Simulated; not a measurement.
## Computed properties of KAgF2 (ordering on rocksalt)

All numbers come from an electronic-structure code. Non-magnetic throughout. Whether this structure exists isn't addressed.

Structure: KAgF2 as one 4-atom ordering (R-3m) on the rocksalt lattice, at its r2SCAN minimum. It is trigonal, R-3m (No. 166); conventional cell a = 3.651 Å, c = 17.195 Å, 16.54 Å³ an atom. K is surrounded by 6 F at 2.61 Å; Ag is surrounded by 6 F at 2.49 Å; F is surrounded by 3 Ag at 2.49 Å and 3 K at 2.61 Å.

```yaml
crystal:
  lattice:
    - [1.82561, 1.05402, 5.73175]
    - [-1.82561, 1.05402, 5.73175]
    - [0.00000, -2.10803, 5.73175]
  atoms:
    - { symbol: K, position: [0.00000, 0.00000, 0.00000] }
    - { symbol: Ag, position: [0.50000, 0.50000, 0.50000] }
    - { symbol: F, position: [0.24382, 0.24382, 0.24382] }
    - { symbol: F, position: [0.75618, 0.75618, 0.75618] }
```

Relaxed lattice by functional, symmetry kept:

| functional | k mesh | a (Å) | c (Å) | volume (Å³/atom) |
| --- | --- | --- | --- | --- |
| PBE | 8×8×8 | 3.717 | 17.709 | 17.66 |
| r2SCAN | 8×8×8 | 3.651 | 17.195 | 16.54 |

Gaps on the r2SCAN cell, each the least over its mesh and the special points:

| level | k mesh | gap (eV) | kind | edges | least direct gap (eV) | rough cost |
| --- | --- | --- | --- | --- | --- | --- |
| PBE | 8×8×8 | 1.77 | indirect | L → Γ | 1.86 | 16 core-seconds |
| PBE+SOC | 8×8×8 | 1.70 | indirect | T → Γ | 1.77 | 80 core-seconds |
| r2SCAN | 8×8×8 | 2.24 | indirect | L → Γ | 2.32 | 30 core-seconds |
| HSE06 | 6×6×6 | 3.74 | indirect | L → Γ | 3.83 | 14 core-minutes |
| PBE0 | 6×6×6 | 4.49 | indirect | L → Γ | 4.58 | 13 core-minutes |

PBE: smearing of 0.02 eV; the others have fixed occupations.
Wave cutoffs: 420 eV, 500 eV (r2SCAN).
Costs come from shared machines and give only the order; PBE's includes the band path.

HSE06 gives an indirect gap of 3.74 eV, from L to Γ; the least direct gap is 3.83 eV at Γ. Spin-orbit coupling changes the PBE gap by -0.07 eV, to 1.70 eV.

r2SCAN covers 24 % of the step from PBE to HSE06, while HSE06 needs about 28 times r2SCAN's cost (on a coarser mesh). Spin-orbit coupling moves the least or the direct gap by up to 0.09 eV, so it is at the margin where a tenth of an eV counts. All these functionals give a gap of the same kind, indirect.

Only the levels marked +SOC include spin-orbit coupling.
